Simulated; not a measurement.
An input:

```yaml
crystal:
  lattice:
    - [0.0, 2.627753881, 2.627753881]
    - [2.627753881, 0.0, 2.627753881]
    - [2.627753881, 2.627753881, 0.0]
  atoms:
    - { symbol: Mn, position: [0.125, 0.125, 0.125], spin: 2.48 }
    - { symbol: Mn, position: [0.875, 0.875, 0.875], spin: -2.48 }
hamiltonian:
  xc: revpbe
  pseudopotentials:
    kind: paw
    paw:
      Mn: "pseudopotentials/Mn.paw"
basis:
  ecutwfc: 420
  fft_grid_basis: typed
kpoints:
  mp_grid: { grid: [17, 17, 17], shift: [0, 0, 0] }
magnetization:
  spin_polarized: true
scf:
  occupations: { method: fermi_dirac, width: 0.05 }
```

Output

```
Engine: dft, aarch64-unknown-linux-gnu
Pseudopotentials: kind: paw
Pseudopotential: Mn, paw, valence charge 15, recommended cutoff 420 eV (normal) 
Functional definition: revPBE
  parameter kappa = 1.245
  parameter beta = 0.06672455060314922
  exchange = pbe_x(kappa = kappa, mu = beta*pi^2/3)
  correlation = pbe_c(beta = beta)
Crystal: 2 atoms, lattice volume = 36.290 Å³
Basis set: ecut = 420 eV, 725 PW (Γ)
Bands: 22, of which v1, the nominal top of the filled ones, is band 15 counted from 1 (14 counted from 0)
Symmetry: 24 space group operations
Space group: F-43m (ITA 216), of the structure as read, at distance tolerance 3.3e-5 Å
Magnetic group: BNS 227.130 (UNI 1632), of the structure as read, at distance tolerance 3.3e-5 Å
k-points: 165 of 4913 (time reversal used)
Non-local potential: Mn, projectors of the file, l = 0: 3, l = 1: 2, l = 2: 3, l = 3: 1
PAW form: soft (Blöchl's): semilocal exchange-correlation on the pseudo side does not see the compensation charge
PAW frozen core: Mn, regenerated for the run's functional, and the local potential with it (the file was generated under x = pbe(κ = 0.804, μ = 0.2195149727645171), c = pbe(β = 0.06672455060314922))
PAW one-centre angular grid: Mn, 590 points (default); XC on 64 Gauss nodes
Initial density: superposition of atomic densities (chi_scale 0.1, normalization cell)
Starting moments: Σ|m| = 4.96 μB on 2 of 2 sites
Starting magnetic order: antiferromagnet; an inversion exchanges its spin sublattices: spin-degenerate at every k-point
Initial wavefunctions: pseudopotential atomic-orbital guess
Functional: x = revpbe(κ = 1.245, μ = 0.2195149727645171), c = pbe(β = 0.06672455060314922)
iter 1 solved again at ethr=1.77e-3 eV; its pass at ethr=3.10e-3 eV (dr2=5.30e-1 eV) is discarded
SCF iter   1: F=—  HF=-7800.443536 eV  |F-HF|=—  |Δ(HF+E_count)|=         —  Δρ=3.35e-2 (↑3.35e-2 ↓3.35e-2)  dr2=5.35e-1  dr2_m=1.38e-1  M=-0.000 μB ∫|m|=5.178 μB  β_m=0.30  ethr=1.77e-3  ⟨swp⟩=1.0  Hψ=37475  notcnv=0
Mixer restart at iter 1: flushing history
spin=Collinear: Kerker preconditioning applied to the charge; magnetization (m = ρ↑ − ρ↓) channel mixes plain (no charge-response kernel on spin).
SCF iter   2: F=—  HF=-7800.659156 eV  |F-HF|=—  |Δ(HF+E_count)|=   2.16e-1  Δρ=3.14e-2 (↑3.14e-2 ↓3.14e-2)  dr2=1.96e-1  dr2_m=2.59e-1  M=-0.000 μB ∫|m|=5.475 μB  β_m=0.65  ethr=1.77e-3  ⟨swp⟩=2.0  Hψ=9316  notcnv=0
SCF iter   3: F=—  HF=-7801.475833 eV  |F-HF|=—  |Δ(HF+E_count)|=   8.17e-1  Δρ=2.20e-2 (↑2.20e-2 ↓2.20e-2)  dr2=2.73e-1  dr2_m=1.04e-1  M=-0.000 μB ∫|m|=5.631 μB  β_m=0.82  ethr=6.52e-4  ⟨swp⟩=2.0  Hψ=10092  notcnv=0  defer=94
SCF iter   4: F=—  HF=-7801.805993 eV  |F-HF|=—  |Δ(HF+E_count)|=   3.30e-1  Δρ=8.29e-3 (↑8.23e-3 ↓8.29e-3)  dr2=9.66e-2  dr2_m=7.74e-3  M=0.000 μB ∫|m|=5.556 μB  β_m=0.91  ethr=6.52e-4  ⟨swp⟩=2.6  Hψ=13072  notcnv=0  defer=204
SCF iter   5: F=—  HF=-7801.795611 eV  |F-HF|=—  |Δ(HF+E_count)|=   1.04e-2  Δρ=4.43e-3 (↑4.24e-3 ↓4.43e-3)  dr2=1.45e-2  dr2_m=7.87e-4  M=0.000 μB ∫|m|=5.463 μB  β_m=0.96  ethr=3.22e-4  ⟨swp⟩=2.4  Hψ=12846  notcnv=0  defer=178
SCF iter   6: F=—  HF=-7801.800629 eV  |F-HF|=—  |Δ(HF+E_count)|=   5.02e-3  Δρ=1.59e-3 (↑1.59e-3 ↓1.03e-3)  dr2=1.41e-3  dr2_m=1.04e-4  M=0.000 μB ∫|m|=5.507 μB  β_m=0.98  ethr=4.83e-5  ⟨swp⟩=2.1  Hψ=11900  notcnv=0  defer=186
SCF iter   7: F=—  HF=-7801.800889 eV  |F-HF|=—  |Δ(HF+E_count)|=   2.60e-4  Δρ=9.03e-4 (↑5.11e-4 ↓9.03e-4)  dr2=5.30e-4  dr2_m=2.16e-5  M=-0.000 μB ∫|m|=5.520 μB  β_m=0.73  ethr=4.69e-6  ⟨swp⟩=2.0  Hψ=13160  notcnv=0  defer=186
SCF iter   8: F=—  HF=-7801.800841 eV  |F-HF|=—  |Δ(HF+E_count)|=   4.86e-5  Δρ=1.26e-4 (↑1.26e-4 ↓1.26e-4)  dr2=1.31e-5  dr2_m=6.48e-7  M=0.000 μB ∫|m|=5.523 μB  β_m=0.87  ethr=1.77e-6  ⟨swp⟩=2.5  Hψ=11383  notcnv=0  defer=186
SCF iter   9: F=—  HF=-7801.800851 eV  |F-HF|=—  |Δ(HF+E_count)|=   1.01e-5  Δρ=2.57e-5 (↑2.57e-5 ↓2.16e-5)  dr2=7.83e-7  dr2_m=3.28e-8  M=-0.000 μB ∫|m|=5.521 μB  β_m=0.86  ethr=4.37e-8  ⟨swp⟩=2.0  Hψ=9604  notcnv=0  defer=185
SCF iter  10: F=—  HF=-7801.800853 eV  |F-HF|=—  |Δ(HF+E_count)|=   2.15e-6  Δρ=9.36e-6 (↑9.36e-6 ↓9.27e-6)  dr2=1.01e-7  dr2_m=6.90e-10  M=-0.000 μB ∫|m|=5.521 μB  β_m=0.93  ethr=2.61e-9  ⟨swp⟩=2.0  Hψ=9590  notcnv=0  defer=185
SCF iter  11: F=—  HF=-7801.800853 eV  |F-HF|=—  |Δ(HF+E_count)|=   5.91e-8  Δρ=9.19e-7 (↑9.19e-7 ↓8.34e-7)  dr2=5.82e-10  dr2_m=3.60e-11  M=0.000 μB ∫|m|=5.520 μB  β_m=0.96  ethr=3.36e-10  ⟨swp⟩=2.0  Hψ=9686  notcnv=0  defer=185
SCF iter  12: F=-7801.800853 eV  HF=-7801.800853 eV  |F-HF|=1.89e-10  |Δ(HF+E_count)|=  8.19e-10  Δρ=5.58e-7 (↑5.58e-7 ↓3.41e-7)  dr2=2.53e-10  dr2_m=1.07e-11  M=-0.000 μB ∫|m|=5.520 μB  ethr=1.94e-12  ⟨swp⟩=1.2  Hψ=21088  notcnv=0
SCF 1 converged in 12 iterations: F = -7801.800853 eV  dr2 = 2.53e-10
SCF converged after 12 iterations
Magnetization: -0.0000 μB (15.0000 up, 15.0000 down)
Absolute magnetization: 5.5204 μB (∫|ρ↑−ρ↓|, with the PAW one-centre terms)
Spin contamination: 2.0344 ħ² per cell (⟨S²⟩ above its minimum at these occupations)
Per-site moments (μB) at R_I (Å): [(2.4801324327545156, 0.9387269165336497), (-2.4801326445445784, 0.9387269165336497)]
Free energy (F): -7801.800853 eV
Harris-Foulkes:  -7801.800853 eV  (|F-HF|=1.89e-10)
Internal energy: -7801.795653 eV  (E = F + TS)
E sigma→0 (E₀):  -7801.798253 eV
Entropy (-TS):   -0.005200 eV (-2.600 meV/atom)
Fermi energy:    11.062589 eV
--- Per-component energies (eV) ---
  E_band       = -598.748465
  E_kinetic    = 607.848654
  E_local      = -4677.700703  (includes V_loc(G=0)·N_el)
  E_nonlocal   = 487.205770
  E_hartree    = 1936.674157
  E_xc         = -225.358044
  E_vxc        = -287.842165  (∫ρ·V_xc dr)
  E_paw        = -2609.536220  (= ΣΔE_a)
  E_vpaw       = -601.609363  (= ΣTr[D̂ρ^β])
  E_aug_tail   = -0.000018  (compensation charges beyond the density's cutoff)
  E_ewald      = -3320.858186
  E_core_change = -0.071063  (= ΣΔE_core)
  E_smearing   = -0.005200  (= −TS)
  E_closure    = 0.000000  (closes the sum)
  Σ components = -7801.800853   (vs F -7801.800853, Δ=0.00e0)
```

Run time: the run behind this (2 atoms in its input) took 19 s of wall time on 2 threads of Arm Neoverse V1. The host was shared with other jobs. The program was a development build.
